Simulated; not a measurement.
O vacancy in LuBrO

All numbers are calculated (PBE, collinear spin, no spin-orbit coupling; PAW set soft_2, 420 eV, k-mesh 2×2×2 shifted by half a step), not measured.

The relaxed host crystal (Kohn–Sham gap 4.30 eV over the whole zone):

```
CELL_PARAMETERS angstrom
3.78106 0.00000 0.00000
0.00000 3.78106 0.00000
0.00000 0.00000 9.40184
ATOMIC_POSITIONS crystal
Lu 0.50000 0.00000 0.11844
Lu 0.00000 0.50000 0.88156
O 0.00000 0.00000 0.00000
O 0.50000 0.50000 0.00000
Br 0.50000 0.00000 0.70251
Br 0.00000 0.50000 0.29749
```

Supercell of 24 atoms, rows of the matrix [[0,2,0],[-2,0,0],[0,0,1]] times the cell vectors; O vacancy at (0.000, 0.000, 0.000) in fractions of the cell above. Atoms are relaxed at the host's cell, from a start shaken by 0.03 Å near the defect; charged cells sit in a uniform background. The cell loses 1 of its 8 O, so this is a heavily defective crystal.

Distances from the empty O site (Å), by shell of the perfect crystal:

```csv
shell,perfect crystal,charge +2,charge +1,charge 0
4 Lu,2.19,2.41,2.29,2.19
4 O,2.67,2.47,2.58,2.64
4 Br,3.38,3.30,3.31,3.35
```

```tsv
charge	moment of the cell (μB)	gap of the cell on the mesh (eV)	carriers
+2	0.00	3.48	none in the bands
+1	1.00	1.17	none in the bands
0	0.00	2.10	none in the bands
```

On this mesh the host's own supercell has a gap of 5.15 eV.

Where are the charge-transition levels, and which charge is stable?

Charge-transition levels, with point-charge and potential-alignment terms: (+2/+1) lies 2.51 eV above the valence band top; (+1/0) lies 2.98 eV above the valence band top. Lowest charge for a Fermi level at the valence band top: +2, at mid gap: +2, at the conduction band bottom: 0 (among the charges +2, +1, 0). With the Fermi level at the valence band top the state +2 costs 0.76 eV, and 5.06 eV with the Fermi level at mid gap, which lies 2.15 eV above the valence band top; atoms are taken from and to the elements' standard states.

Formation energy of the neutral defect: 6.25 eV, taking atoms from and to the elements' standard states (no corrections for gases), so it belongs to those chemical potentials alone.

Caveats: at charge +2: net starting moment lost; at charge 0: net starting moment lost; semilocal functionals make gaps too small, which shifts levels too; small supercell, so energies and levels can be off by tenths of an eV; one random start near the defect, so other minima are possible; the program doubts the potential alignment, as is usual in cells this small; the structure is a trial one, which the measured volume doesn't suit well.

Time and hardware: 8 of the runs behind this needed 1.4 to 87 s of wall time each (median 28 s), on 8 threads of Intel Xeon 6975P-C (Granite Rapids). Of these: PBE single point (24 atoms), 1.4 s; PBE cell relaxation (2 runs, 6 atoms), 15 to 28 s each; PBE phonon run, 29 s; PBE relaxation (3 runs, 23 atoms), 50 to 87 s each. Launch command: `dft run input.yaml --threads 8 --pin off --max-ram 14336MiB --backend cpu --events-out ev --progress --plain --runs-dir out`. The times give a sense of scale, and aren't a controlled comparison. The machines were shared with other jobs. The program was a development build.
